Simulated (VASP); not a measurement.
# AgF in VASP: one cell, several levels of theory

The task here is to estimate one member of a computed series from the others.

Program: VASP 6.6.1. PAW datasets, plane waves. All values are calculated for a non-magnetic cell, which may be hypothetical.

## Starting point

The cell comes from an earlier relaxation with r2SCAN in another program.

Space group F-43m (No. 216), cubic; conventional cell a = 5.348 Å, 19.12 Å³ an atom. Near Ag stand 4 F at 2.32 Å; near F stand 4 Ag at 2.32 Å.

As a file:

Space group F-43m (No. 216). a = 5.348 Å, b = 5.348 Å, c = 5.348 Å, α = 90.00°, β = 90.00°, γ = 90.00°
| atom | site | symmetry | x | y | z |
| --- | --- | --- | --- | --- | --- |
| Ag | 4a | -43m | 0.0000 | 0.0000 | 0.0000 |
| F | 4d | -43m | 0.2500 | 0.2500 | 0.7500 |

The first run:

Input file INCAR:

```
ENCUT = 520.000000
SIGMA = 0.020000
EDIFF = 1.00e-07
GGA = PE
PREC = Accurate
IBRION = -1
ISIF = 2
ISMEAR = -1
NBANDS = 16
NELM = 120
NSW = 0
LASPH = .TRUE.
LCHARG = .FALSE.
LWAVE = .FALSE.
LREAL = .FALSE.
```

Input file KPOINTS:

```
KPOINTS created by Atomic Simulation Environment
0
Gamma
8 8 8
0 0 0
```

Input file KPOINTS_OPT:

```
special points
6
Reciprocal
0.0000000000 0.0000000000 0.0000000000 1
0.5000000000 0.0000000000 0.5000000000 1
0.5000000000 0.2500000000 0.7500000000 1
0.3750000000 0.3750000000 0.7500000000 1
0.5000000000 0.5000000000 0.5000000000 1
0.6250000000 0.2500000000 0.6250000000 1
```

Input file POSCAR:

```
Ag F
 1.0000000000000000
     0.0000000000000000    2.6741814788030553    2.6741814788030553
     2.6741814788030553    0.0000000000000000    2.6741814788030553
     2.6741814788030553    2.6741814788030553    0.0000000000000000
 Ag  F
   1   1
Cartesian
  0.0000000000000000 -0.0000000000000000  0.0000000000000000
  1.3370907394015277  1.3370907394015277  1.3370907394015277
```

The run uses the recommended PBE PAW datasets (18 valence electrons a neutral cell).

Started as:

```bash
mpirun -np 1 vasp_std
```

Among the steps run: Single point with PBE; r2SCAN; Single point with LDA; PBEsol at this geometry; Single point with PBE+SOC.

One of the session's tables, all rows but one given; the rest of the session is left out.

```
  level  gap (eV)
    PBE         ?
 r2SCAN      0.34
    LDA      0.00
 PBEsol      0.00
PBE+SOC      0.07
```

Estimate the missing values for PBE.

**Answer.** gap (eV): 0.05. In the column «gap (eV)» it lies between PBEsol (0.00) and PBE+SOC (0.07).

The gap runs from 0.00 eV (LDA, PBEsol) to 0.34 eV (r2SCAN).

Run times: 5 timed runs behind this (inputs of 2 atoms) took 7.1 to 46 s of wall time each (median 8.6 s), on one MPI rank of Intel Xeon 6975P-C. For example: LDA single point, 7.1 s; PBE single point, 7.7 s; PBEsol single point, 8.6 s; r2SCAN single point, 36 s. Launch command of the longest: `mpirun -np 1 vasp_ncl`. The times give a sense of scale, and aren't a controlled comparison. The hosts were shared with other jobs.
